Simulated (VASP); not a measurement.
Here is a VASP 6.6.1 calculation.

INCAR

```
SYSTEM = ZnO
  PREC = Accurate
  ENCUT = 520
  EDIFF = 1E-6
  ISMEAR = -1
  SIGMA = 0.02
  LREAL = .FALSE.
  LASPH = .TRUE.
  NELM = 100
  ALGO = Normal
  ISIF = 2
  LWAVE = .FALSE.
  LCHARG = .FALSE.
  GGA = PE
  NBANDS = 16
```

KPOINTS

```
regular mesh
0
G
  10 10 10
  0 0 0
```

Contents of POSCAR:

```
ZnO
1.0
    0.1428390683      2.3054132041      2.3054132041
    2.3054132041      0.1428390683      2.3054132041
    2.3054132041      2.3054132041      0.1428390683
Zn O
1 1
Direct
    0.0075934527      0.0075934527      0.0075934527
    0.2424065473      0.2424065473      0.2424065473
```

Potentials or basis: VASP PAW PBE potentials, release 64 (Zn, O).

Command:

```console
$ cat potpaw_PBE.64/Zn/POTCAR potpaw_PBE.64/O/POTCAR > POTCAR
$ mpirun -np 1 vasp_std > vasp.out
```

Task: What does it give for the band gap on the k mesh?

Result: 0.64 eV, direct.

Task: Estimate the largest force.

Result: 0.072 eV/Å.

Forces in eV/Å, atoms in the order of the input:
```
Zn   0.042  0.042  0.042
O   -0.042 -0.042 -0.042
```

Cost: the PBE single point behind this (2 atoms in its input) took 28 s on one MPI rank of Intel Xeon Platinum 8375C (Ice Lake). The host was shared with other jobs, which can slow a run.
